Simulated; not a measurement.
## Two states of EuCl2

```yaml
crystal:
  lattice:
    - [3.50659, 3.50659, 0.00000]
    - [-3.50659, 3.50659, 0.00000]
    - [0.00000, 0.00000, 7.01319]
  atoms:
    - { symbol: Eu, position: [0.00000, 0.00000, 0.00000] }
    - { symbol: Eu, position: [0.50000, 0.50000, 0.50000] }
    - { symbol: Cl, position: [0.50000, 0.00000, 0.25000] }
    - { symbol: Cl, position: [0.00000, 0.50000, 0.75000] }
    - { symbol: Cl, position: [0.50000, 0.00000, 0.75000] }
    - { symbol: Cl, position: [0.00000, 0.50000, 0.25000] }
```

Method: r2SCAN; PAW, plane waves to 500 eV, 5×5×4 Γ-centred mesh, fermi-dirac occupations (width 0.0105 eV), atoms fixed.

State A: Eu1 up, Eu2 down (collinear spin). State B: Eu1 up, Eu2 up (collinear spin).

Task: Compare the two self-consistent states.

Result: They are level within 1 meV an atom.

```csv
state,free energy (meV/atom),largest moment in a small sphere (μB),net moment (μB/cell),gap on mesh (eV),pressure (GPa),largest force (eV/Å)
A,0.6,6.91,0.00,1.65,-1.0,0.00
B,0.0,6.91,14.00,1.52,-1.1,0.00
```

Origin: a known structure type with other elements, at an estimated volume, so it need not be a known compound. Caveats: an odd or shifted mesh can miss the band edges, so this level's true gap may be smaller; f shells without a U or exact exchange are poorly placed.

Time and hardware: of two timed runs behind this (inputs of 6 atoms), the shorter needed 83 s of wall time and the longer 1.9 min, on one thread (processor not recorded). The program was a development build.
